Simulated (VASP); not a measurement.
Write the native input for VASP 6.6.1 that does the following.

```yaml
Task: single point
Functional: PBE
Potentials_or_basis: VASP PAW PBE potentials, release 64 (Ce, O)
Cutoff: 520 eV
k_mesh: 7 × 7 × 7
Occupations: gaussian, width 0.05 eV
Spin: collinear spin, ferromagnetic start
Starting_moments: "[1.0, 0.0] μB"
Fixed_moment: 3 μB
Hubbard_terms: Ce f U = 6 eV
Further_INCAR_settings: ALGO = Normal; EDIFF = 1e-06
```

The structure of CeO lies in POSCAR:

```
CeO
1.0
    0.0000000000      2.4259607300      2.4259607300
    2.4259607300      0.0000000000      2.4259607300
    2.4259607300      2.4259607300      0.0000000000
Ce O
1 1
Direct
    0.5000000000      0.5000000000      0.5000000000
    0.0000000000      0.0000000000      0.0000000000
```

The cell comes from a database or a generator and needn't be the stable form of this composition.

These files were run (other wordings do the same):

INCAR

```
PREC = Accurate
ENCUT = 520
EDIFF = 1E-6
ISMEAR = 0
SIGMA = 0.05
LREAL = F
LASPH = T
NELM = 100
ALGO = Normal
ISIF = 2
LWAVE = F
LCHARG = T
ISPIN = 2
MAGMOM = 1 0
LORBIT = 11
NUPDOWN = 3
LMAXMIX = 6
LDAU = T
LDAUTYPE = 2
LDAUL = 3 -1
LDAUU = 6 0
LDAUJ = 0 0
LDAUPRINT = 1
GGA = PE
LELF = T
LVHAR = T
```

KPOINTS

```
regular mesh
0
Gamma
  7 7 7
```

Potentials or basis: VASP PAW PBE potentials, release 64 (Ce, O).

The run is started by

```sh
$ cat potpaw_PBE.64/Ce/POTCAR potpaw_PBE.64/O/POTCAR > POTCAR
$ mpirun -np 1 vasp_std > vasp.out
```

It gave:

```
Pressure                                              : 35.6 GPa
Net moment                                            : 3.00 μB per cell
Site moments                                          : Ce +1.89; O +0.39 μB
Valence electrons inside the program's atomic spheres : Ce 10.08; O 4.99
```

Caveat: the magnetic or orbital state may not be the lowest; the moment is held away from its start; the pressure on the cell as given is tens of GPa; the total moment is fixed, so each spin has its own Fermi level.

Wall time 19 s on 1 thread of Intel(R) Xeon(R) 6975P-C (Granite Rapids) (shared host), peak memory 0.19 GiB.
